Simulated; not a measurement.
Level of theory: DFT PBE, scalar-relativistic, plane waves, PAW. All cells share a 420 eV cutoff and Γ-centred k meshes spaced at most about 0.3 Å⁻¹ (2π included). No spin polarisation.

These are static total energies at zero pressure.

Two forms of Mg2CdTe3 were relaxed alike.

A.

```
CELL_PARAMETERS angstrom
4.63346 0.00000 0.00000
-2.31673 4.01269 0.00000
0.00000 0.00000 22.64659
ATOMIC_POSITIONS crystal
Mg 0.33333 0.66667 0.66424
Mg 0.33333 0.66667 0.99947
Mg 0.66667 0.33333 0.16424
Mg 0.66667 0.33333 0.49947
Cd 0.33333 0.66667 0.33322
Cd 0.66667 0.33333 0.83322
Te 0.33333 0.66667 0.12422
Te 0.33333 0.66667 0.45976
Te 0.33333 0.66667 0.78909
Te 0.66667 0.33333 0.28909
Te 0.66667 0.33333 0.62422
Te 0.66667 0.33333 0.95976
```

B.

```
CELL_PARAMETERS angstrom
4.63322 0.00000 0.00000
-2.31661 4.01249 0.00000
0.00000 0.00000 11.31629
ATOMIC_POSITIONS crystal
Mg 0.33333 0.66667 0.99940
Mg 0.66667 0.33333 0.66925
Cd 0.00000 0.00000 0.33209
Te 0.00000 0.00000 0.07917
Te 0.66667 0.33333 0.42020
Te 0.33333 0.66667 0.74989
```

Question: Which form is favoured at zero pressure, and by what margin per atom?

Answer: They are level within the accuracy (under 1 meV/atom apart). A has Mg and Cd ordered on wurtzite sites, space group P6_3mc (No. 186), 35.1 Å³/atom and a gap of 1.49 eV on its mesh; B has Mg and Cd ordered on zinc blende sites, space group P3m1 (No. 156), 35.1 Å³/atom and a gap of 1.46 eV. Counting Te atoms around Cd and Mg (those within 1.25 times the shortest such distance or 1.15 times the sum of covalent radii, 1.27 where that leaves under three), A and B both have Mg 4, Cd 4. Both come from invented guesses. Shaken at random and relaxed again, B came back.

These runs have no spin–orbit coupling, which can matter for Te. Kohn–Sham gaps at this level usually fall short of measured ones. The missing spin–orbit coupling can work the other way here. Cells without such a test can be saddle points.
